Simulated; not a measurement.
Theory: DFT PBE, scalar-relativistic, plane waves, PAW. Settings: cutoff 420 eV, Γ-centred meshes spaced at most about 0.3 Å⁻¹, and about 0.25 Å⁻¹ or finer for metals (2π included), Gaussian smearing. No spin polarisation.

All energies are static (0 K, no zero-point motion).

Two relaxed structures of GaSbTe₂S:

A.

```
Ga Sb Te S
1.0
     3.39321    0.00000    0.00000
     0.00000    4.19635    0.00000
     0.00000    0.00000   11.50951
Ga Sb Te S
1 1 2 1
Cartesian
  0.0000 2.0982 0.0000
  0.0000 2.0982 5.7548
  0.0000 2.0982 2.6712
  0.0000 2.0982 8.8383
  1.6966 0.0000 5.7548
```

B.

```
Ga Sb Te S
1.0
     4.67542    0.00000    0.00000
     0.00000    4.67542    0.00000
     0.00000    0.00000    7.76652
Ga Sb Te S
1 1 2 1
Direct
  0.50000 0.50000 0.85418
  0.00000 0.00000 0.26285
  0.50000 0.00000 0.54492
  0.00000 0.50000 0.54492
  0.00000 0.00000 0.95853
```

Question: Which would you expect to be lower, and how large is the difference?

Answer: B is lower, by 34 meV/atom. A has space group Pmmm (No. 47), 32.8 Å³/atom and no gap on its mesh; B has space group P4mm (No. 99), 34.0 Å³/atom and no gap. The shortest distance is 2.67 Å (Ga–Te) in A and 2.36 Å (Sb–S) in B. The lower one is the more open, so pressure narrows the difference. Even the lower one lies +0.17 eV/atom against the reference forms of the elements (uncorrected), so neither is stable at this level. In A, Ga is surrounded by 2 Te at 2.67 Å; Sb is surrounded by 4 S at 2.70 Å, 2 Te at 3.08 Å and 2 Sb at 3.39 Å; around Te lie 1 Ga at 2.67 Å, 1 Sb at 3.08 Å and 2 Te at 3.39 Å; around S lie 4 Sb at 2.70 Å. In B, Ga has 4 Te at 3.35 Å and 4 S at 3.40 Å; Sb has 1 S at 2.36 Å and 4 Te at 3.20 Å; Te has 2 Sb at 3.20 Å, 4 Te at 3.31 Å and 2 Ga at 3.35 Å; S is surrounded by 1 Sb at 2.36 Å and 4 Ga at 3.40 Å. Both come from invented guesses. Shaken at random and relaxed again, A falls into a cell with space group Pm (No. 6), 285 meV/atom lower and the lowest form computed, so it is a saddle point or a shallow minimum.

Weakly bound directions are ill-defined at this level, which has no dispersion term (P4mm), and this can change margins and order among such cells. Spin–orbit coupling, which can matter for Sb and Te, is left out. Cells without such a test can be saddle points. Some types were kept out of the candidates beforehand, so the set may lack a known form.
